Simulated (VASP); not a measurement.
**VASP 6.6.1 run: RbCl**

INCAR

```
GGA = PE
ISIF = 2
LWAVE = .FALSE.
NELECT = 12
ISMEAR = -1
NBANDS = 15
NSW = 0
LASPH = .TRUE.
EDIFF = 1E-7
ENCUT = 520
SIGMA = 0.02
NELM = 63
PREC = Accurate
LREAL = .FALSE.
LCHARG = .FALSE.
IBRION = -1
```

KPOINTS

```
KPOINTS created by Atomic Simulation Environment
0
Gamma
6 6 6
0 0 0
```

POSCAR

```
Rb Cl
 1.0000000000000000
     0.0000000000000000    3.3058128186000002    3.3058128186000002
     3.3719290749000002    0.0000000000000000    3.3058128186000002
     3.3719290749000002    3.3058128186000002    0.0000000000000000
 Rb  Cl
   1   1
Cartesian
  0.0000000000000000  0.0000000000000000  0.0000000000000000
  3.3719290749000002  3.3058128185999998  3.3058128185999998
```

The recommended PBE PAW datasets give the neutral cell 16 valence electrons.

Command

```
mpirun -np 1 vasp_std
```

OSZICAR

```
N       E                     dE             d eps       ncg     rms          rms(c)
DAV:   1     0.652351761433E+02    0.65235E+02   -0.49052E+03   900   0.665E+02
DAV:   2     0.104725069048E+02   -0.54763E+02   -0.52921E+02  1324   0.130E+02
DAV:   3     0.743121420519E+01   -0.30413E+01   -0.29985E+01  1187   0.296E+01
DAV:   4     0.730612106378E+01   -0.12509E+00   -0.12492E+00  1363   0.547E+00
DAV:   5     0.730532135312E+01   -0.79971E-03   -0.79970E-03  1236   0.446E-01    0.108E+01
DAV:   6     0.149655758988E+02    0.76603E+01   -0.13455E+01  1257   0.118E+01    0.500E+00
DAV:   7     0.152875681771E+02    0.32199E+00   -0.53704E+00  1208   0.662E+00    0.101E+01
DAV:   8     0.271771043142E+01   -0.12570E+02   -0.76092E+01  1433   0.133E+01    0.272E+01
DAV:   9     0.154447052970E+02    0.12727E+02   -0.19457E+01  1145   0.674E+00    0.993E+00
DAV:  10     0.153250586557E+02   -0.11965E+00   -0.26694E-01  1207   0.216E+00    0.868E+00
...
DAV:  19     0.155295798591E+02    0.49694E-02   -0.32473E-02  1180   0.219E-01    0.139E-01
DAV:  20     0.155297957060E+02    0.21585E-03   -0.17397E-03  1264   0.630E-02    0.620E-02
DAV:  21     0.155297532212E+02   -0.42485E-04   -0.30159E-04  1082   0.275E-02    0.656E-02
DAV:  22     0.155297898590E+02    0.36638E-04   -0.13178E-04  1323   0.138E-02    0.414E-02
DAV:  23     0.155297939643E+02    0.41053E-05   -0.27340E-04  1466   0.208E-02    0.304E-02
DAV:  24     0.155297985210E+02    0.45566E-05   -0.18025E-05  1223   0.970E-03    0.149E-02
DAV:  25     0.155298002378E+02    0.17169E-05   -0.13951E-05  1333   0.442E-03    0.580E-03
DAV:  26     0.155298005070E+02    0.26919E-06   -0.21087E-07  1175   0.213E-03    0.250E-03
DAV:  27     0.155298006026E+02    0.95598E-07   -0.46479E-07   908   0.171E-03
   1 F= 0.15529801E+02 E0= 0.15538385E+02  d E =-.171695E-01
```

Standard output (part)

```
POSCAR found type information on POSCAR RbCl
 POSCAR found :  2 types and       2 ions
 LDA part: xc-table for (Slater+PW92), standard interpolation
 POSCAR, INCAR and KPOINTS ok, starting setup
 WAVECAR not read
 entering main loop
 the old and the new charge density differ
    0.108E+01
```

It converged. Results: pressure -54.4 GPa.

**Question.** Why shouldn't this run be trusted?

**Answer.** Wrong number of electrons. On sound settings PBE gives a gap of 4.88 eV on its mesh and a pressure of 0.3 GPa for the intended cell.

The VASP run behind this (2 atoms in its input) took 50 s on one MPI rank of Intel Xeon Platinum 8488C. The host was shared, so the time is rough.
